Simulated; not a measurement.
Method: DFT PBE, scalar-relativistic, plane waves, PAW. All cells share a 420 eV cutoff and Γ-centred k meshes spaced at most about 0.3 Å⁻¹ (2π included). No spin polarisation.

Temperature and zero-point effects are left out.

Two relaxed structures of Al₂In₃N₅:

A. Space group I4/mmm (No. 139), tetragonal, a = 3.192 Å, c = 22.446 Å. Around Al lie 6 N at 2.12–2.26 Å; In on a site of symmetry 4/mmm is surrounded by 6 N at 2.20–2.26 Å; In on a site of symmetry 4mm has 5 N at 2.21–2.26 Å and 1 N at 2.52 Å; around N on a site of symmetry 4mm lie 2 In at 2.20–2.21 Å and 4 Al at 2.26 Å; around N on a site of symmetry 4/mmm lie 2 Al at 2.18 Å and 4 In at 2.26 Å; 1 more site not described.

B. Space group R-3m (No. 166), trigonal, a = 3.148 Å, c = 39.065 Å. Around Al lie 6 N at 2.12–2.16 Å; In on a site of symmetry 3m has 6 N at 2.29–2.33 Å; around In on a site of symmetry -3m lie 6 N at 2.29 Å; around N on a site of symmetry 3m lie 3 Al at 2.12 Å and 3 In at 2.33 Å; N on a site of symmetry -3m has 6 Al at 2.16 Å; 1 more site not described.

Question: Which is lower in energy, and by how much?

Answer: B is lower, by 80 meV/atom. A has Al and In ordered on rock salt sites, space group I4/mmm (No. 139), 11.4 Å³/atom and a gap of 0.77 eV on its mesh; B has Al and In ordered on rock salt sites, space group R-3m (No. 166), 11.2 Å³/atom and a gap of 0.98 eV. Counting N atoms around Al and In (those within 1.25 times the shortest such distance or 1.15 times the sum of covalent radii, 1.27 where that leaves under three; a plus sign parts nearer from farther groups; a slash parts the counts of unlike sites), A has Al 6, In 5+1/6 and B has Al 6, In 6. Both come from invented guesses.

Kohn–Sham gaps at this level usually fall short of measured ones. Cells relaxed within their symmetry can be saddle points.
